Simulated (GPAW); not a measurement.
Crystal: NdO.

```
CELL_PARAMETERS angstrom
2.85574 0.00000 0.00000
0.00000 2.85574 0.00000
0.00000 0.00000 2.85574
ATOMIC_POSITIONS crystal
Nd 0.00000 0.00000 0.00000
O 0.50000 0.50000 0.50000
```

The cell comes from a database or a generator and needn't be the stable form of this composition.

Alike in all runs: program GPAW 26.7.0; functional PBE; potentials or basis GPAW PAW data sets (gpaw-data 1.2.1); cutoff 800 eV; basis pw; k mesh 7 × 7 × 7; occupations gaussian, width 0.05 eV; hubbard terms Nd f U = 4 eV.

Starts and where they ended:

```csv
start,free energy over the lowest (meV/atom),net moment (μB),site or absolute moments (μB),gap
"collinear spin, zero start",1813.3,0.00,-,none (metal or under the smearing width)
"collinear spin, random start of up to 0.1 μB",0.0,3.34,Nd +3.12; O -0.01,none (metal or under the smearing width)
"collinear spin, ferromagnetic start of up to 3 μB",0.0,3.34,Nd +3.12; O -0.01,none (metal or under the smearing width)
```

The spin-polarised runs without a constraint all converged, yet they end up to 1813 meV/atom apart: a converged run can sit in a state that isn't the lowest. A still lower state may exist.

Caveats: one-centre terms of the f shell are cut off; the magnetic or orbital state may not be the lowest; the cell is far from rest, so the order of the states can change on relaxing; spin-orbit coupling is left out, which moves the levels of the heavy elements; the run has no moments, though such compounds are often magnetic (some runs); a magnetic state may lie lower (some runs).

Cost: 3 timed runs behind this (PBE+U single point; inputs of 2 atoms) needed 27 to 39 s of wall time each, on one thread of Arm Neoverse V1. The hosts were shared, so the times are rough.
